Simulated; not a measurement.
# AlGaP2: a closer look at a trial structure, part 3 of 3

Aim: for this structure of AlGaP2, see whether it has a gap, which orbitals make up the states near it and how charge is shared, tighten the relaxation, compute its phonons and locate the band edges and the effective masses.

DFT PBE, scalar-relativistic, plane waves, PAW. Earlier steps stand in the parts before.

## 6. Phonons on a q mesh

The input, input.yaml:

```yaml
crystal:
  lattice:
    - [1.9474331802, 1.1243510708, 6.3589450913]
    - [-1.9474331802, 1.1243510708, 6.3589450913]
    - [0.0, -2.2487021417, 6.3589450913]
  atoms:
    - { symbol: Al, position: [0.4998292503, 0.4998292503, 0.4998292503] }
    - { symbol: Ga, position: [8.34172e-05, 8.34172e-05, 8.34172e-05] }
    - { symbol: P, position: [0.6247426322, 0.6247426322, 0.6247426322] }
    - { symbol: P, position: [0.1253447003, 0.1253447003, 0.1253447003] }
basis:
  ecutwfc: 420
kpoints:
  mp_grid: { grid: [12, 12, 12] }
hamiltonian:
  xc: pbe
scf:
  occupations: { method: fixed }
output:
  eigenvalues: true
phonons:
  method: dfpt
  dielectric: true
  rigid_motions: translations
  eigenvectors: true
  qmesh: [2, 2, 2]
  temperatures: { t_max: 1000, t_step: 100 }
  qpath:
    path:
      - [[0.0, 0.0, 0.0], [-0.5, -0.5, -0.5], [-0.5, -0.18750881, -0.81249119]]
      - [[-0.18750881, 0.18750881, -0.5], [0.0, 0.0, -0.5], [0.0, 0.0, 0.0], [0.0, 0.34375441, -0.34375441]]
      - [[-0.34375441, 0.0, -0.65624559], [-0.5, 0.0, -0.5], [0.0, 0.0, 0.0]]
    npoints: 8
```

On the command line:

```bash
dft run input.yaml --threads 1 --pin off --max-ram 2560MiB --backend cpu --events-out ev --progress --plain --runs-dir out
```

What it wrote:

```text
Warning: phonons: the dynamical matrix that this run interpolates holds no multipole term above the dipole-dipole one, and a site of this crystal is no centre of inversion, so its interpolated transverse optical and acoustic branches and sound speeds can stay off near Gamma, and the density of states and the thermodynamics with them. What a run solves at a wave vector of phonons.qpoints, Gamma apart, where the deck admits one, is free of this, and under fd what a larger phonons.supercell samples
Warning: RAYON_NUM_THREADS=1 ignored (pool sized by the plan → 1); use --threads N
Engine: dft, aarch64-unknown-linux-gnu
Pseudopotentials: kind: paw
Pseudopotential: Al, paw, valence charge 3, recommended cutoff 420 eV (normal), Al.paw
Pseudopotential: Ga, paw, valence charge 13, recommended cutoff 420 eV (normal), Ga.paw
Pseudopotential: P, paw, valence charge 5, recommended cutoff 420 eV (normal), P.paw
Functional definition: PBE
  parameter kappa = 0.804
  parameter beta = 0.06672455060314922
  exchange = pbe_x(kappa = kappa, mu = beta*pi^2/3)
  correlation = pbe_c(beta = beta)
Crystal: 4 atoms, lattice volume = 83.541 Å³
Basis set: ecut = 420 eV, 1665 PW (Γ), exchange–correlation on 96×96×96 points (8 copies of the dense FFT grid, shifted against one another)
Bands: 17, of which v1, the nominal top of the filled ones, is band 13 counted from 1 (12 counted from 0)
Symmetry: 6 space group operations
k-points: 476 of 1728 (irreducible under 2 space group operations, time reversal used)
Non-local potential: Al, projectors of the file, l = 0: 2, l = 1: 2, l = 2: 1
Non-local potential: Ga, projectors of the file, l = 0: 2, l = 1: 2, l = 2: 3, l = 3: 1
Non-local potential: P, projectors of the file, l = 0: 2, l = 1: 2, l = 2: 2
PAW form: soft (Blöchl's): semilocal exchange-correlation on the pseudo side does not see the compensation charge
PAW one-centre angular grid: Al, 110 points (default); XC on 64 Gauss nodes
PAW one-centre angular grid: Ga, 590 points (default); XC on 64 Gauss nodes
PAW one-centre angular grid: P, 110 points (default); XC on 64 Gauss nodes
Initial density: superposition of atomic densities (neutral atoms: chi_scale 0, normalization atom), corrected by the library's trained network
Initial wavefunctions: pseudopotential atomic-orbital guess
Functional: x = pbe(κ = 0.804, μ = 0.2195149727645171), c = pbe(β = 0.06672455060314922)
SCF iter   1: F=—  HF=-5833.997438 eV  |F-HF|=—  |Δ(HF+E_count)|=         —  Δρ=1.50e-3  dr2=3.84e-3  ethr=1.77e-3  ⟨swp⟩=5.1  Hψ=39824  notcnv=0  defer=903
preconditioner: auto → none  [insulator: Δε(μ)=1.611 eV  Ē_g=12.167 eV  n_scr=16 (ndim 8)  ℏωp=20.7 eV  f_vac=0.000  ε∞_Penn≈3.9]
SCF iter   2: F=—  HF=-5833.994930 eV  |F-HF|=—  |Δ(HF+E_count)|=   2.51e-3  Δρ=8.72e-4  dr2=7.60e-4  ethr=1.48e-5  ⟨swp⟩=3.0  Hψ=20931  notcnv=0  defer=952
SCF iter   3: F=—  HF=-5833.994771 eV  |F-HF|=—  |Δ(HF+E_count)|=   1.58e-4  Δρ=3.04e-4  dr2=1.03e-4  ethr=2.92e-6  ⟨swp⟩=2.0  Hψ=15305  notcnv=0  defer=951
SCF iter   4: F=—  HF=-5833.994824 eV  |F-HF|=—  |Δ(HF+E_count)|=   5.27e-5  Δρ=1.43e-4  dr2=4.29e-5  ethr=3.96e-7  ⟨swp⟩=2.2  Hψ=11982  notcnv=0  defer=939
SCF iter   5: F=—  HF=-5833.994824 eV  |F-HF|=—  |Δ(HF+E_count)|=   4.06e-7  Δρ=5.29e-5  dr2=2.71e-6  ethr=1.65e-7  ⟨swp⟩=3.0  Hψ=14820  notcnv=0  defer=891
SCF iter   6: F=—  HF=-5833.994835 eV  |F-HF|=—  |Δ(HF+E_count)|=   1.08e-5  Δρ=1.62e-5  dr2=1.69e-7  ethr=1.04e-8  ⟨swp⟩=2.3  Hψ=12599  notcnv=0  defer=883
SCF iter   7: F=—  HF=-5833.994835 eV  |F-HF|=—  |Δ(HF+E_count)|=   3.56e-7  Δρ=5.44e-6  dr2=3.57e-8  ethr=6.51e-10  ⟨swp⟩=2.0  Hψ=11900  notcnv=0  defer=884
SCF iter   8: F=—  HF=-5833.994835 eV  |F-HF|=—  |Δ(HF+E_count)|=   2.86e-8  Δρ=1.24e-6  dr2=1.06e-9  ethr=1.37e-10  ⟨swp⟩=2.0  Hψ=11604  notcnv=0  defer=883
SCF iter   9: F=-5833.994835 eV  HF=-5833.994835 eV  |F-HF|=8.19e-11  |Δ(HF+E_count)|=   2.49e-9  Δρ=2.88e-7  dr2=4.51e-11  ethr=1.00e-12  ⟨swp⟩=11.1  Hψ=71311  notcnv=0
SCF 1 converged in 9 iterations: F = -5833.994835 eV  dr2 = 4.51e-11
NSCF: frozen V_eff on 5 k-points
DFPT response loops at Γ: preconditioner auto → Resta (q_TF=auto, 2.246 Å⁻¹)  ε∞=6.1 (no band partly filled); β = 1.00, the filter's whole step (`scf.mixing.beta` (0.50) is not read by the response loops at its default; to damp them type it under 1.00, their step now; it binds the ground state too); Broyden in place of MSR1
the run's response loops start from zero, take more passes and end by a threshold: the memory limit or budget leaves too little room for the subspace of the ground state's own states beside the solves, or none could be made (phonons.method)
WARN: field response: the 12×12×12 k-mesh looks too coarse for the field response at k = (0.0000, 0.0000, 0.0000), direct gap 1.741 eV: take ε∞, Z* and everything formed from them as unconverged in the mesh. The response there varies over an interband length of 3.56 Å as this mesh's differences read it, which a coarse mesh reads short; the mesh's real-space period, 46.7 Å, is under 14 times that, 49.8 Å: for the points inside a basis there was no room: the run's memory limit does not hold the making of the basis; else type a denser kpoints.mp_grid, and compare
NSCF: frozen V_eff on 189 k-points
NSCF: frozen V_eff on 189 k-points
NSCF: frozen V_eff on 952 k-points
DFPT response loops at q = (0, 0, -0.5) (fractional): mixed as the last ones told, above
```

Wall time 62 min (1 thread of Arm Neoverse V1, shared host).

It was stopped at the time limit.

## 7. Zone-centre modes

input.yaml, as its differences from that of step 6:

```diff
@@ -25,9 +25 @@
   eigenvectors: true
-  qmesh: [2, 2, 2]
-  temperatures: { t_max: 1000, t_step: 100 }
-  qpath:
-    path:
-      - [[0.0, 0.0, 0.0], [-0.5, -0.5, -0.5], [-0.5, -0.18750881, -0.81249119]]
-      - [[-0.18750881, 0.18750881, -0.5], [0.0, 0.0, -0.5], [0.0, 0.0, 0.0], [0.0, 0.34375441, -0.34375441]]
-      - [[-0.34375441, 0.0, -0.65624559], [-0.5, 0.0, -0.5], [0.0, 0.0, 0.0]]
-    npoints: 8
```

On the command line:

```bash
dft run input.yaml --threads 1 --pin off --max-ram 2560MiB --backend cpu --events-out ev --progress --plain --runs-dir out
```

What it wrote:

```text
Warning: RAYON_NUM_THREADS=1 ignored (pool sized by the plan → 1); use --threads N
Engine: dft, aarch64-unknown-linux-gnu
Pseudopotentials: kind: paw
Pseudopotential: Al, paw, valence charge 3, recommended cutoff 420 eV (normal), Al.paw
Pseudopotential: Ga, paw, valence charge 13, recommended cutoff 420 eV (normal), Ga.paw
Pseudopotential: P, paw, valence charge 5, recommended cutoff 420 eV (normal), P.paw
Functional definition: PBE
  parameter kappa = 0.804
  parameter beta = 0.06672455060314922
  exchange = pbe_x(kappa = kappa, mu = beta*pi^2/3)
  correlation = pbe_c(beta = beta)
Crystal: 4 atoms, lattice volume = 83.541 Å³
Basis set: ecut = 420 eV, 1665 PW (Γ), exchange–correlation on 96×96×96 points (8 copies of the dense FFT grid, shifted against one another)
Bands: 17, of which v1, the nominal top of the filled ones, is band 13 counted from 1 (12 counted from 0)
Symmetry: 6 space group operations
k-points: 476 of 1728 (irreducible under 2 space group operations, time reversal used)
Non-local potential: Al, projectors of the file, l = 0: 2, l = 1: 2, l = 2: 1
Non-local potential: Ga, projectors of the file, l = 0: 2, l = 1: 2, l = 2: 3, l = 3: 1
Non-local potential: P, projectors of the file, l = 0: 2, l = 1: 2, l = 2: 2
PAW form: soft (Blöchl's): semilocal exchange-correlation on the pseudo side does not see the compensation charge
PAW one-centre angular grid: Al, 110 points (default); XC on 64 Gauss nodes
PAW one-centre angular grid: Ga, 590 points (default); XC on 64 Gauss nodes
PAW one-centre angular grid: P, 110 points (default); XC on 64 Gauss nodes
Initial density: superposition of atomic densities (neutral atoms: chi_scale 0, normalization atom), corrected by the library's trained network
Initial wavefunctions: pseudopotential atomic-orbital guess
Functional: x = pbe(κ = 0.804, μ = 0.2195149727645171), c = pbe(β = 0.06672455060314922)
SCF iter   1: F=—  HF=-5833.997438 eV  |F-HF|=—  |Δ(HF+E_count)|=         —  Δρ=1.50e-3  dr2=3.84e-3  ethr=1.77e-3  ⟨swp⟩=5.1  Hψ=39824  notcnv=0  defer=903
preconditioner: auto → none  [insulator: Δε(μ)=1.611 eV  Ē_g=12.167 eV  n_scr=16 (ndim 8)  ℏωp=20.7 eV  f_vac=0.000  ε∞_Penn≈3.9]
SCF iter   2: F=—  HF=-5833.994930 eV  |F-HF|=—  |Δ(HF+E_count)|=   2.51e-3  Δρ=8.72e-4  dr2=7.60e-4  ethr=1.48e-5  ⟨swp⟩=3.0  Hψ=20931  notcnv=0  defer=952
SCF iter   3: F=—  HF=-5833.994771 eV  |F-HF|=—  |Δ(HF+E_count)|=   1.58e-4  Δρ=3.04e-4  dr2=1.03e-4  ethr=2.92e-6  ⟨swp⟩=2.0  Hψ=15305  notcnv=0  defer=951
SCF iter   4: F=—  HF=-5833.994824 eV  |F-HF|=—  |Δ(HF+E_count)|=   5.27e-5  Δρ=1.43e-4  dr2=4.29e-5  ethr=3.96e-7  ⟨swp⟩=2.2  Hψ=11982  notcnv=0  defer=939
SCF iter   5: F=—  HF=-5833.994824 eV  |F-HF|=—  |Δ(HF+E_count)|=   4.06e-7  Δρ=5.29e-5  dr2=2.71e-6  ethr=1.65e-7  ⟨swp⟩=3.0  Hψ=14820  notcnv=0  defer=891
SCF iter   6: F=—  HF=-5833.994835 eV  |F-HF|=—  |Δ(HF+E_count)|=   1.08e-5  Δρ=1.62e-5  dr2=1.69e-7  ethr=1.04e-8  ⟨swp⟩=2.3  Hψ=12599  notcnv=0  defer=883
SCF iter   7: F=—  HF=-5833.994835 eV  |F-HF|=—  |Δ(HF+E_count)|=   3.56e-7  Δρ=5.44e-6  dr2=3.57e-8  ethr=6.51e-10  ⟨swp⟩=2.0  Hψ=11900  notcnv=0  defer=884
SCF iter   8: F=—  HF=-5833.994835 eV  |F-HF|=—  |Δ(HF+E_count)|=   2.86e-8  Δρ=1.24e-6  dr2=1.06e-9  ethr=1.37e-10  ⟨swp⟩=2.0  Hψ=11604  notcnv=0  defer=883
SCF iter   9: F=-5833.994835 eV  HF=-5833.994835 eV  |F-HF|=8.19e-11  |Δ(HF+E_count)|=   2.49e-9  Δρ=2.88e-7  dr2=4.51e-11  ethr=1.00e-12  ⟨swp⟩=11.1  Hψ=71311  notcnv=0
SCF 1 converged in 9 iterations: F = -5833.994835 eV  dr2 = 4.51e-11
NSCF: frozen V_eff on 5 k-points
DFPT response loops at Γ: preconditioner auto → Resta (q_TF=auto, 2.246 Å⁻¹)  ε∞=6.1 (no band partly filled); β = 1.00, the filter's whole step (`scf.mixing.beta` (0.50) is not read by the response loops at its default; to damp them type it under 1.00, their step now; it binds the ground state too); Broyden in place of MSR1
the run's response loops start from zero, take more passes and end by a threshold: the memory limit or budget leaves too little room for the subspace of the ground state's own states beside the solves, or none could be made (phonons.method)
WARN: field response: the 12×12×12 k-mesh looks too coarse for the field response at k = (0.0000, 0.0000, 0.0000), direct gap 1.741 eV: take ε∞, Z* and everything formed from them as unconverged in the mesh. The response there varies over an interband length of 3.56 Å as this mesh's differences read it, which a coarse mesh reads short; the mesh's real-space period, 46.7 Å, is under 14 times that, 49.8 Å: for the points inside a basis there was no room: the run's memory limit does not hold the making of the basis; else type a denser kpoints.mp_grid, and compare
```

It took 21 min on 1 thread of Arm Neoverse V1, shared host.

Time ran out before the run ended; nothing from it is used below.

## 8. Band edges anywhere in the zone

The input, input.yaml:

```yaml
crystal:
  lattice:
    - [1.947132874, 1.124177689, 6.359377389]
    - [-1.947132874, 1.124177689, 6.359377389]
    - [0.0, -2.248355378, 6.359377389]
  atoms:
    - { symbol: Al, position: [0.4998440345, 0.4998440345, 0.4998440345] }
    - { symbol: Ga, position: [9.70573e-05, 9.70573e-05, 9.70573e-05] }
    - { symbol: P, position: [0.624726149, 0.624726149, 0.624726149] }
    - { symbol: P, position: [0.1253327592, 0.1253327592, 0.1253327592] }
basis:
  ecutwfc: 420
kpoints:
  mp_grid: { grid: [12, 12, 12] }
  band_path: { path: [VBM, CBM], npoints: 2 }
hamiltonian:
  xc: pbe
scf:
  occupations: { method: gaussian, width: 0.02 }
output:
  forces: false
  stress: false
  eigenvalues: true
checkpoint:
  read: start.run
  write: ck
  compress: false
  write_wavefunctions: false
  write_every: 100000
```

On the command line:

```bash
dft run input.yaml --threads 1 --pin off --max-ram 2560MiB --backend cpu --events-out ev --progress --plain --runs-dir out
```

What it wrote, shortened:

```text
Warning: checkpoint.read: basis.xc_grid differs: saved 2, current 1 (points along each axis for each point of the dense box; where the key is left out runs that use forces, runs that use the stress, dielectric runs by a finite field, finite-displacement phonons, runs of [...]
Warning: checkpoint.read: basis.fft_grid_basis: the saved state records [[1, -1, 0], [0, 1, 0], [0, -1, 1]]; without it this run's FFT boxes would lie on [[1, 0, -1], [0, 1, -1], [0, 0, 1]]; this run lays them on the saved basis, on which the saved density and orbitals are stored
Warning: RAYON_NUM_THREADS=1 ignored (pool sized by the plan → 1); use --threads N
[...]
Pseudopotentials: kind: paw
[...]
NSCF: frozen V_eff on 8 k-points
NSCF: frozen V_eff on 18 k-points
NSCF: frozen V_eff on 12 k-points
NSCF: frozen V_eff on 4 k-points
NSCF: frozen V_eff on 10 k-points
NSCF: frozen V_eff on 10 k-points
NSCF: frozen V_eff on 4 k-points
NSCF: frozen V_eff on 4 k-points
NSCF: frozen V_eff on 10 k-points
NSCF: frozen V_eff on 4 k-points
NSCF: frozen V_eff on 10 k-points
NSCF: frozen V_eff on 9 k-points
NSCF: frozen V_eff on 8 k-points
NSCF: frozen V_eff on 3 k-points
SCF converged after 2 iterations
Free energy (F): -5833.994805 eV
[...]
E sigma→0 (E₀):  -5833.994805 eV
Fermi energy:    6.568542 eV
[...]
--- Band table (eV; the first three rows and the last of 189) ---
  k-point 0: bands = ["-8.5652", "-8.5167", "-8.5167", "-8.4403", "-8.4403", "-6.0785", "-4.2549", "-0.1902", "4.8170", "4.8170", "5.7309", "5.7601", "5.7601", "7.5027", "8.5126", "9.9517", "9.9517"]
[...]
```

Run time: 45 s. Hardware: 1 thread of Arm Neoverse V1, shared host; peak memory 0.53 GiB.

start.run is the saved state of the run that this one goes on from.

## 9. Eigenvalues a small step from each edge

input.yaml, as its differences from that of step 8:

```diff
@@ -14,3 +14,2 @@
   mp_grid: { grid: [12, 12, 12] }
-  band_path: { path: [VBM, CBM], npoints: 2 }
 hamiltonian:
@@ -23,2 +22,35 @@
   eigenvalues: true
+  eigenstates:
+    kpoints:
+      - [0.0, 0.0, 0.0]
+      - [0.006197916, -0.006197916, 0.0]
+      - [-0.006197916, 0.006197916, 0.0]
+      - [0.003578369, 0.003578369, -0.007156737]
+      - [-0.003578369, -0.003578369, 0.007156737]
+      - [0.020242527, 0.020242527, 0.020242527]
+      - [-0.020242527, -0.020242527, -0.020242527]
+      - [0.006912878, -0.0018523, -0.005060578]
+      - [-0.006912878, 0.0018523, 0.005060578]
+      - [0.018696217, 0.009931039, 0.014313628]
+      - [-0.018696217, -0.009931039, -0.014313628]
+      - [0.016843917, 0.016843917, 0.00925305]
+      - [-0.016843917, -0.016843917, -0.00925305]
+      - [0.017331369, 0.010174632, 0.007555084]
+      - [-0.017331369, -0.010174632, -0.007555084]
+      - [0.0625, -0.471354, -0.471354]
+      - [0.068697916, -0.477551916, -0.471354]
+      - [0.056302084, -0.465156084, -0.471354]
+      - [0.066078369, -0.467775631, -0.478510737]
+      - [0.058921631, -0.474932369, -0.464197263]
+      - [0.082742527, -0.451111473, -0.451111473]
+      - [0.042257473, -0.491596527, -0.491596527]
+      - [0.069412878, -0.4732063, -0.476414578]
+      - [0.055587122, -0.4695017, -0.466293422]
+      - [0.081196217, -0.461422961, -0.457040372]
+      - [0.043803783, -0.481285039, -0.485667628]
+      - [0.079343917, -0.454510083, -0.46210095]
+      - [0.045656083, -0.488197917, -0.48060705]
+      - [0.079831369, -0.461179368, -0.463798916]
+      - [0.045168631, -0.481528632, -0.478909084]
+    e_range: [-3.109395, 3.109395]
 checkpoint:
```

On the command line:

```bash
dft run input.yaml --threads 1 --pin off --max-ram 2560MiB --backend cpu --events-out ev --progress --plain --runs-dir out
```

What it wrote, shortened:

```text
Warning: checkpoint.read: basis.xc_grid differs: saved 2, current 1 (points along each axis for each point of the dense box; where the key is left out runs that use forces, runs that use the stress, dielectric runs by a finite field, finite-displacement phonons, runs of [...]
Warning: checkpoint.read: basis.fft_grid_basis: the saved state records [[1, -1, 0], [0, 1, 0], [0, -1, 1]]; without it this run's FFT boxes would lie on [[1, 0, -1], [0, 1, -1], [0, 0, 1]]; this run lays them on the saved basis, on which the saved density and orbitals are stored
Warning: RAYON_NUM_THREADS=1 ignored (pool sized by the plan → 1); use --threads N
[...]
Pseudopotentials: kind: paw
[...]
k-points: 189 of 1728 (time reversal used)
[...]
SCF iter   1: F=—  HF=-5833.994805 eV  |F-HF|=—  |Δ(HF+E_count)|=         —  Δρ=2.57e-6  dr2=5.10e-9  ethr=3.84e-7  ⟨swp⟩=3.3  Hψ=29367  notcnv=0
[...]
SCF iter   2: F=-5833.994805 eV  HF=-5833.994805 eV  |F-HF|=2.82e-11  |Δ(HF+E_count)|=   1.33e-7  Δρ=1.91e-6  dr2=2.27e-9  ethr=1.96e-11  ⟨swp⟩=7.0  Hψ=15074  notcnv=0
[...]
NSCF: frozen V_eff on 30 k-points
SCF converged after 2 iterations
Free energy (F): -5833.994805 eV
[...]
E sigma→0 (E₀):  -5833.994805 eV
Fermi energy:    6.568542 eV
[...]
--- Band table (eV; the first three rows and the last of 189) ---
  k-point 0: bands = ["-8.5652", "-8.5167", "-8.5167", "-8.4403", "-8.4403", "-6.0785", "-4.2549", "-0.1902", "4.8170", "4.8170", "5.7309", "5.7601", "5.7601", "7.5027", "8.5126", "9.9517", "9.9517"]
[...]
```

Wall time 31 s (1 thread of Arm Neoverse V1, shared host); peak memory 0.53 GiB.

The search puts the valence top at k = (0.000, 0.000, 0.000) and the conduction bottom at (0.062, -0.471, -0.471), 1.61 eV apart.

Effective masses from the curvature, by central differences over 0.02 1/Å, in electron masses along Cartesian directions (n/a: flat, of the wrong sign, or not an extremum):

```
 carrier  band     x     y     z  [110]  [101]  [011]  [111]
    hole    13  0.67  0.65  1.20   0.66   0.99   2.94   0.56
    hole    12  0.12  0.12  1.20   0.12   0.22   0.20   0.19
    hole    11  0.55  0.54  0.11   0.54   0.17   0.17   0.22
electron    14  0.43  0.34  0.26   0.49   0.63   0.39   0.93
```

Spin-orbit coupling is left out. With atoms this heavy it splits and remixes the bands at the edges, so these masses, of holes above all, would change.

## 10. Results

The summary covers parts 1 to 3.

```
                                     quantity                                           value
                                          gap                   1.62 eV, indirect on the path
                                Bader charges          Al +2.09, Ga +0.84, P -1.78 to -1.15 e
                            gap over the zone                               1.61 eV, indirect
valence top, conduction bottom (fractional k)  (0.000, 0.000, 0.000), (0.062, -0.471, -0.471)
                                  hole masses    0.11 to 2.94 m0 along the directions sampled
                              electron masses    0.26 to 0.93 m0 along the directions sampled
```

In words: The gap is 1.62 eV, with the valence top at Γ and the conduction bottom at F on the path. Of the projected weight, the top eV of the valence band is P 3p (80 %), and the lowest eV of the conduction band Al 3p (22 %) and P 3p (21 %). Bader charges reach 2.1 e, yet ELF peaks on the P–Al line (0.95): the bond is polar, with a covalent part. Electron masses come out at 0.26 to 0.93 and hole masses at 0.11 to 2.94 m0. These cover the sampled directions only.
